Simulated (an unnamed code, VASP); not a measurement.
**One calculation of CuO2, two programs**

Contents of INCAR:

```
SYSTEM = CuO2
PREC = Accurate
ENCUT = 520
EDIFF = 1E-7
ISMEAR = 0
SIGMA = 0.1
LREAL = .FALSE.
LASPH = .TRUE.
NELM = 100
ALGO = Normal
ISIF = 2
LWAVE = .FALSE.
LCHARG = .FALSE.
GGA = PS
NBANDS = 18
```

KPOINTS

```
regular mesh
0
G
  16 16 16
  0 0 0
```

Contents of POSCAR:

```
CuO2
1.0
    0.0000000000      2.3844798727      2.3844798727
    2.3844798727      0.0000000000      2.3844798727
    2.3844798727      2.3844798727      0.0000000000
Cu O
1 2
Direct
    0.0000000000      0.0000000000      0.0000000000
    0.2500000000      0.2500000000      0.2500000000
    0.7500000000      0.7500000000      0.7500000000
```

Input for the unnamed code:

```yaml
crystal:
  lattice:
    - [0.0, 2.3844798727, 2.3844798727]
    - [2.3844798727, 0.0, 2.3844798727]
    - [2.3844798727, 2.3844798727, 0.0]
  atoms:
    - { symbol: Cu, position: [0.0, 0.0, 0.0] }
    - { symbol: O, position: [0.25, 0.25, 0.25] }
    - { symbol: O, position: [0.75, 0.75, 0.75] }
basis:
  ecutwfc: 420
kpoints:
  mp_grid: { grid: [16, 16, 16] }
hamiltonian:
  xc: pbesol
scf:
  occupations: { method: gaussian, width: 0.1 }
  lower_state_search: "off"
output:
  forces: true
  stress: true
  eigenvalues: true
```

Alike in both runs: task single point; functional PBEsol; k mesh 16 × 16 × 16; occupations gaussian, width 0.1 eV; no spin polarisation.

|  | VASP | unnamed code |
| --- | --- | --- |
| version | VASP 6.6.1 | unnamed code |
| potentials or method | VASP PAW PBE potentials, release 64 (Cu, O) | scalar-relativistic, plane waves, PAW |
| plane-wave cutoff (eV) | 520 | 420 |
| valence electrons in the cell | 23 | 31 |

The unnamed code gave:

- gap on the k mesh at the Fermi level (eV): none
- pressure (GPa): -1.6

Question: What did VASP give for the same quantities?

Answer: gap on the k mesh at the Fermi level (eV): none; pressure (GPa): -1.3.

A gap of «none» marks a metal or a gap that the smearing closes. The two sets of potentials don't hold the same shells in valence.

Caveats: the PAW data sets were made with another functional, which shifts forces and pressure a little (VASP); an odd number of electrons without spin polarisation forces a metal; a magnetic or distorted state may lie lower; the run has no spin polarisation; semilocal functionals often make such compounds metallic where correlation or magnetic order opens a gap, which also shifts bond lengths.

Run times:

- unnamed code: 2.9 s of wall time on 1 thread of an Intel Xeon Platinum 8488C (Sapphire Rapids), started by `dft run input.yaml --threads 1 --pin off --max-ram 2560MiB --backend cpu --events-out ev --progress --plain --runs-dir out`.

Each run was timed once on a host shared with other jobs, which can slow it. A run may also have computed things that aren't shown. The unnamed code was a development build. These times show the scale of the cost.
